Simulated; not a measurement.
# Rb$_{2}$PdCl$_{6}$: settings compared

Input:

```yaml
crystal:
  lattice:
    - [0.0, 5.016909, 5.016909]
    - [5.016909, 0.0, 5.016909]
    - [5.016909, 5.016909, 0.0]
  atoms:
    - { symbol: Pd, position: [0.0, 0.0, 0.0] }
    - { symbol: Cl, position: [0.765, 0.235, 0.235] }
    - { symbol: Cl, position: [0.235, 0.765, 0.235] }
    - { symbol: Cl, position: [0.235, 0.765, 0.765] }
    - { symbol: Cl, position: [0.765, 0.235, 0.765] }
    - { symbol: Cl, position: [0.235, 0.235, 0.765] }
    - { symbol: Cl, position: [0.765, 0.765, 0.235] }
    - { symbol: Rb, position: [0.25, 0.25, 0.25] }
    - { symbol: Rb, position: [0.75, 0.75, 0.75] }
  symmetry: { tolerance: 0.0003 }
kpoints:
  mp_grid: { grid: [3, 3, 3], shift: [0, 0, 0] }
magnetization:
  spin_polarized: false
scf:
  occupations: { method: methfessel_paxton, width: 0.0619 }
hamiltonian:
  pseudopotentials: { kind: paw }
  xc: r2scan
basis:
  ecutwfc: 500
output:
  forces: true
  stress: true
  eigenvalues: true
  write_density: true
  write_potential: true
  elf: true
  volumetric_format: npy
```

Launch command:

```bash
dft run input.yaml --threads 1 --pin off --max-ram 2560MiB --backend cpu --events-out ev --progress --plain --runs-dir out
```

Origin of the cell: a known structure type with other elements, at an estimated volume, so it need not be a known compound.

Output of this run (shortened):

```
SCF iter   1: F=—  HF=-20055.594611 eV  Δρ=5.70e-3  dr2=4.49e-2  dr2_τ=1.16e-1
SCF iter   2: F=—  HF=-20055.674569 eV  S|Δr|=    0.00e0  Δρ=2.97e-3  dr2=1.19e-2  dr2_τ=1.84e-3  defer=11
SCF iter   3: F=—  HF=-20055.674791 eV  S|Δr|=    0.00e0  Δρ=1.78e-3  dr2=6.33e-3  dr2_τ=5.35e-4  defer=11
SCF iter   4: F=—  HF=-20055.674491 eV  S|Δr|=    0.00e0  Δρ=3.24e-4  dr2=1.73e-4  dr2_τ=1.32e-5  defer=11
SCF iter   5: F=—  HF=-20055.674531 eV  S|Δr|=    0.00e0  Δρ=7.26e-5  dr2=9.14e-6  dr2_τ=3.64e-6  defer=11
SCF iter   6: F=—  HF=-20055.674429 eV  S|Δr|=    0.00e0  Δρ=2.22e-5  dr2=9.62e-7  dr2_τ=1.17e-7  defer=11
SCF iter   7: F=-20055.674429 eV  HF=-20055.674429 eV  S|Δr|=    0.00e0  Δρ=4.45e-6  dr2=3.82e-8  dr2_τ=4.31e-9
SCF 1 converged in 7 iterations: F = -20055.674429 eV  dr2 = 3.82e-8
SCF converged after 7 iterations
Stability not checked: this state was not tested for a lower state beside it, because cold or Methfessel-Paxton smearing, or corrected tetrahedra, fill the levels in a way that the test cannot read (fill_not_monotonic; […]
Free energy (F): -20055.674429 eV
Harris-Foulkes:  -20055.674429 eV  (|F-HF|=2.96e-8)
Internal energy: -20055.674429 eV  (E = F + TS)
E sigma→0 (E₀):  -20055.674429 eV
Fermi energy:    2.800514 eV
--- Per-component energies (eV) ---
  E_band       = -771.014477
  E_kinetic    = 1856.191808
  E_local      = -6862.987897  (includes V_loc(G=0)·N_el)
  E_nonlocal   = 729.458044
  E_hartree    = 2578.952469
  E_xc         = -1032.047424
  E_vxc        = -1339.012324  (∫ρ·V_xc dr)
  E_paw        = -13036.962247  (= ΣΔE_a)
  E_vpaw       = -388.485601  (= ΣTr[D̂ρ^β])
  E_aug_tail   = 0.000331  (compensation charges beyond the density's cutoff)
  E_vtau       = 75.917163  (kinetic-family band-sum trace: ∫τ·v_τ [+ j·A + Jᵃ·Aᵃ] dr)
  E_ewald      = -4286.715131
  E_core_change = -1.564382  (= ΣΔE_core)
  E_smearing   = 0.000000  (= −TS)
  Σ components = -20055.674429   (vs F -20055.674429, Δ=0.00e0)
--- Forces (eV/Å), atoms counted from 1 ---
[… 4 lines left out …]
  atom   5  Cl    -0.000000     0.279980     0.000000
  atom   6  Cl     0.000000    -0.000000    -0.279980
  atom   7  Cl    -0.000000    -0.000000     0.279980
  atom   8  Rb    -0.000000    -0.000000    -0.000000
  atom   9  Rb    -0.000000     0.000000    -0.000000
  max |Σ_I F_I| component: 2.78e-16 eV/Å
--- Stress (GPa, compression-positive) ---
       -1.091680       0.000000       0.000000
        0.000000      -1.091680      -0.000000
       -0.000000       0.000000      -1.091680
  P = ⅓ Tr σ = -1.0917 GPa (-10.917 kbar)
```

The same input was run again with these changes:

1. `kpoints.mp_grid.shift` [0, 0, 0] → [0.5, 0.5, 0.5]; `total_charge` default → 1
2. `scf.algorithm` default → direct_min
3. `hamiltonian.hubbard` default → { sites: [{ species: Pd, l: d, u_eff: 1.0 }], double_counting: amf }; `total_charge` default → -1
4. `scf.occupations.method` methfessel_paxton → fermi_dirac; `scf.occupations.width` 0.0619 → 0.1

| run | end | SCF iterations | P (GPa) | max force component (eV/Å) | moment (μB) | ΔE(σ→0) (meV/atom) |
| --- | --- | --- | --- | --- | --- | --- |
| base | converged | 7 | -1.09 | 0.280 | – | 0 |
| 1 | converged | 9 | – | 0.390 | – | – |
| 2 | converged | 8 | -1.09 | 0.280 | – | 0.00 |
| 3 | converged | 15 | – | 0.656 | – | – |
| 4 | converged | 7 | -1.09 | 0.280 | – | 0.03 |

Energies are compared only where functional, datasets, charge and starting cell are the same.

Run 1: charged cell with a uniform background, whose pressure depends on convention; no moments, though an odd count or open d shells may carry them; the k mesh is coarse if the cell is a metal; the k mesh keeps only part of the crystal's symmetry.
Run 3: charged cell with a uniform background, whose pressure depends on convention; no moments, though an odd count or open d shells may carry them; the k mesh is coarse if the cell is a metal.

The base run took 7.1 s of wall time on 1 CPU thread(s) of a shared host, from the program's own first density.
